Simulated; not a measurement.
A single layer of Lu2CO2 after relaxation:

```
CELL_PARAMETERS angstrom
3.40351 0.00000 0.00000
-1.70176 2.94753 0.00000
0.00000 0.00000 34.00000
ATOMIC_POSITIONS crystal
Lu 0.33333 0.66667 0.54807
Lu 0.66667 0.33333 0.45193
C 0.00000 0.00000 0.50000
O 0.66667 0.33333 0.57169
O 0.33333 0.66667 0.42831
```

Computed with an electronic-structure code, DFT PBE+D3(BJ), scalar-relativistic, plane waves, PAW. Cutoff 420 eV; k points 12×12×1 on the computed 5-atom cell (Γ-centred); Gaussian smearing, width 0.10 eV; no spin polarisation. The sheet is isolated along c (Coulomb cut-off).

```yaml
Band_gap_on_the_sampled_k_points: none (metal)
Work_function: 6.06 eV
Bader_charges_e: Lu1 1.98, Lu2 1.98, C3 -1.40, O4 -1.28, O5 -1.28
```

Path Γ–M–K–Γ, 16 steps a segment, one row in 4; levels in eV from the Fermi level, bands counted among those of the PAW valence electrons:

```
k (1/Å)  point  band 30  band 31  band 32  band 33  band 34  band 35
  0.000      Γ    -2.48    -2.40    -0.22     1.25     1.25     4.56
  0.267           -2.40    -2.25     0.04     0.44     0.98     4.67
  0.533           -2.25    -2.00    -0.83     0.13     0.52     4.34
  0.799           -2.13    -1.91    -1.26    -0.26     0.26     4.10
  1.066      M    -2.08    -1.84    -1.43    -0.43     0.21     3.99
  1.220           -2.11    -1.86    -1.40    -0.43     0.01     4.16
  1.373           -2.08    -1.95    -1.30    -0.51    -0.40     4.47
  1.527           -2.04    -2.02    -1.15    -0.71    -0.69     4.60
  1.681      K    -2.00    -2.00    -1.04    -0.83    -0.83     4.60
  1.989           -2.18    -1.96    -0.99    -0.67    -0.39     4.61
  2.297           -2.20    -2.06    -0.92     0.07     0.10     4.53
  2.604           -2.39    -2.21     0.09     0.25     0.87     4.67
  2.912      Γ    -2.48    -2.40    -0.22     1.25     1.25     4.56
```

Spin-orbit coupling is left out, which matters for the bands of heavy elements. The sheet is a generated trial structure of the M2XT2 type, which may not exist.

Time and hardware: the PBE+D3(BJ) single point behind this (5 atoms in its input) took 25 s on 4 threads of Intel Xeon Platinum 8488C (Sapphire Rapids), with a peak memory of 1 GiB. The command was `dft run input.yaml --threads 4 --pin off --max-ram 10240MiB --backend cpu --events-out ev --progress --plain --runs-dir out`. The host was shared, and the program was a development build.
